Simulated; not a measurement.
# In2SbAs: a single-point run

Aim: a sound single-point run of In2SbAs. The structure is shown as the input types it. The cell is built on a prototype (ordering on zincblende) and needn't be the phase found in nature.

Program: an electronic-structure code. Level of theory: density functional or hybrid calculation with the settings of its input, plane waves (as first typed). These are calculated values, not measurements.

6 further runs of the same task are left out: 6 that didn't finish.

**1. Starting point**

It takes space group P-4m2 (No. 115, tetragonal). The conventional cell has a = 4.482 Å, b = 4.482 Å, c = 6.333 Å, α = 90.00°, β = 90.00°, γ = 90.00°. As (site symmetry -4m2) is surrounded by 4 In at 2.68 Å. In (site symmetry 2mm) is surrounded by 2 As at 2.68 Å and 2 Sb at 2.81 Å. Sb (site symmetry -4m2) is surrounded by 4 In at 2.81 Å.

Coordinates:

```
CELL_PARAMETERS angstrom
4.48242 0.00000 0.00000
0.00000 4.48242 0.00000
0.00000 0.00000 6.33312
ATOMIC_POSITIONS crystal
As 0.00000 0.00000 0.00000
In 0.00000 0.50000 0.76687
Sb 0.50000 0.50000 0.50000
In 0.50000 0.00000 0.23313
```

**2. The calculation**

input.yaml reads:

```yaml
crystal:
  lattice:
    - [4.4824182406, 0.0, 0.0]
    - [0.0, 4.4824182406, 0.0]
    - [0.0, 0.0, 6.3331213927]
  atoms:
    - { symbol: As, position: [0.0, 0.0, 0.0] }
    - { symbol: In, position: [0.0, 0.5, 0.7668656609] }
    - { symbol: Sb, position: [0.5, 0.5, 0.5] }
    - { symbol: In, position: [0.5, 0.0, 0.2331343391] }
kpoints:
  mp_grid: { grid: [4, 4, 4] }
hamiltonian:
  xc: pbe
scf:
  occupations: { method: fermi_dirac, width: 0.02 }
  n_extra_bands: 5
  mixing: { beta: 0.005 }
  max_iter: 61
output:
  forces: true
  stress: true
  eigenvalues: true
```

The run is started by

```console
$ dft run input.yaml --threads 4 --pin off --max-ram 3686MiB --backend cpu --events-out ev --progress --plain --runs-dir out
```

What happens when this is run?

The run converged and reported no error. Convergence says nothing about whether the input makes sense.

Look at the input: scf.mixing.beta is 0.005. The risk: mixing too weak. Here it converged all the same; such a setting changes the road, not the converged state.

To check: delete scf.mixing.beta (the default then holds).

Of two timed runs behind this (inputs of 4 atoms), the shorter needed 1.9 s of wall time and the longer 2 s, on 4 threads of Arm Neoverse V2. For example: PBE single point, 2 s. The hosts were shared, so the times are rough. The program was a development build.
